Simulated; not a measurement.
# Ga2S3 under strain — ⁶⁹Ga nuclear quadrupole resonance

Cell: a structure deposited in the COD, relaxed with PBE at fixed cell and then changed (z stretched by 3 %, ions relaxed).

```cif
data_structure
_symmetry_space_group_name_H-M 'P 1'
_symmetry_Int_Tables_number 1
_cell_length_a 6.4082
_cell_length_b 6.4082
_cell_length_c 7.1758
_cell_angle_alpha 116.032
_cell_angle_beta 116.032
_cell_angle_gamma 59.863
_cell_volume 219.75
loop_
_atom_site_label
_atom_site_type_symbol
_atom_site_fract_x
_atom_site_fract_y
_atom_site_fract_z
_atom_site_occupancy
Ga1 Ga 0.63845 0.44556 0.12618 1
Ga2 Ga 0.44556 0.63845 0.62618 1
Ga3 Ga 0.26883 0.13361 0.11611 1
Ga4 Ga 0.13361 0.26883 0.61611 1
S5 S 0.91066 0.07827 0.98830 1
S6 S 0.07827 0.91066 0.48830 1
S7 S 0.43383 0.24043 0.49685 1
S8 S 0.24043 0.43383 0.99685 1
S9 S 0.59242 0.75652 0.00536 1
S10 S 0.75652 0.59242 0.50536 1
```

Atoms are numbered from 1 in the order listed; like atoms form one site, named after its first atom.

All values are calculated (DFT, PBE, plane waves and PAW, scalar-relativistic, 420 eV cutoff, Γ-centred 8×8×7 k-points, Fermi–Dirac smearing 0.02 eV), not measured.

⁶⁹Ga: I = 3/2, Q = 171.0 mb (year-2017 value). Static lattice, zero field.

(1) At which frequencies do the ⁶⁹Ga NQR lines lie?

(2) And for Ga-71 (I = 3/2, Q = 107.0 mb) on Ga3?

Results:

(1) For I = 3/2 there is one line, ν = (|C_Q|/2)(1 + η²/3)^½.

```json
{"site": "Ga1", "atoms": "1, 2", "V_zz (10²¹ V/m²)": "-5.42", "C_Q (MHz)": "-22.4", "η": "0.29", "line frequencies (MHz)": "11.4"}
{"site": "Ga3", "atoms": "3, 4", "V_zz (10²¹ V/m²)": "-5.78", "C_Q (MHz)": "-23.9", "η": "0.23", "line frequencies (MHz)": "12.1"}
```

(2) C_Q scales with Q to -15.0 MHz, with lines at 7.55 MHz.

At Ga1 and Ga3 V_zz points along its shortest bond, to S (within 6°) in each case.

Timing: the run behind this (10 atoms in its input) took 3.3 min of wall time on 4 threads of Intel Xeon Platinum 8488C (Sapphire Rapids), with a peak memory of 1.6 GiB. Launch command: `dft run input.yaml --threads 4 --pin off --max-ram 8192MiB --backend cpu --events-out ev --progress --plain --runs-dir out`. The host was shared, so the time is rough. The program was a development build.
